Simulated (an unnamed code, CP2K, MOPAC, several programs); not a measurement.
Energy against volume for Cs3Bi in the BiF3-type structure, at fixed shape and fractional coordinates, computed by several methods (PBE and r2SCAN, where shown, with plane waves in the unnamed code); the cell shown is that of r2SCAN. The symmetry is Fm-3m (No. 225, cubic); a = 9.360 Å in the conventional setting, 51.26 Å³ an atom. Around Cs lie 4 Cs at 4.05 Å and 4 Bi at 4.05 Å; around Cs lie 8 Cs at 4.05 Å; around Bi lie 8 Cs at 4.05 Å. Simulation only: spin-unpolarised, and no claim that this is the phase found in nature. Energies count from each curve's lowest point; fits are third-order Birch-Murnaghan.

```cif
data_structure
_symmetry_space_group_name_H-M 'Fm-3m'
_symmetry_Int_Tables_number 225
_cell_length_a 9.3605
_cell_length_b 9.3605
_cell_length_c 9.3605
_cell_angle_alpha 90.000
_cell_angle_beta 90.000
_cell_angle_gamma 90.000
_cell_volume 820.14
loop_
_atom_site_label
_atom_site_type_symbol
_atom_site_symmetry_multiplicity
_atom_site_Wyckoff_symbol
_atom_site_fract_x
_atom_site_fract_y
_atom_site_fract_z
_atom_site_occupancy
Cs1 Cs 8 c 0.25000 0.75000 0.75000 1
Cs2 Cs 4 b 0.50000 0.00000 0.00000 1
Bi1 Bi 4 a 0.00000 0.00000 0.00000 1
```

light PBE (260 eV, its own mesh), on the shape of the cell shown:

| V (Å³/atom) | E (meV/atom) |
| --- | --- |
| 47.158 | 47.93 |
| 49.209 | 20.35 |
| 51.259 | 19.47 |
| 53.309 | 0.00 |
| 55.360 | 11.39 |
| 57.410 | 15.90 |

The points scatter about a smooth fit, as a low cutoff and a light mesh can make them, so no fit is quoted.

Problem. PBE/DZVP (CP2K), on the shape of the cell shown, gives
```
V (Å³/atom)  E (meV/atom)
     45.108         63.09
     48.184         25.45
     51.259          6.10
     54.335          0.00
     57.410          3.51
```
What equilibrium volume and bulk modulus follow?

Solution. V₀ = 54.59 Å³ an atom and B₀ = 9 GPa.

PM7 (MOPAC), on the shape of the cell shown, as a cluster of 16 atoms at the zone centre:
```
V (Å³/atom)  E (meV/atom)
     45.108          0.00
     48.184        152.69
     51.259        334.25
     54.335        532.95
     57.410        737.57
```
The lowest point is an end point, so the minimum isn't bracketed.

PBE/SZV (CP2K), on the shape of the cell shown:
```
V (Å³/atom)  E (meV/atom)
     45.108        430.93
     48.184        276.70
     51.259        158.84
     54.335         68.65
     57.410          0.00
```
This method gives a far smaller gap than DFT in a full basis, or none.
The lowest point is an end point, so the minimum isn't bracketed.

r2SCAN, on the shape of its own relaxed cell:
```csv
V (Å³/atom),E (meV/atom)
48.184,7.29
49.721,1.85
51.259,0.00
52.797,1.18
54.335,4.91
```
V₀ = 51.39 Å³ an atom and B₀ = 10 GPa.

Spin-orbit coupling is left out; in compounds of Pb, Bi, Tl or Hg it can lower a gap by up to about 1 eV, split its edges or invert the bands.

Wall time of the runs, where recorded: PBE single point in the unnamed code (6 runs, 4 atoms), 0.59 to 0.9 s each on 2 threads; r2SCAN single point in the unnamed code (5 runs, 4 atoms), 3.9 to 5.6 s each on 2 threads. They ran on Arm Neoverse V1. Each time covers all that its run computed. The hosts were shared, and the unnamed code was a development build.
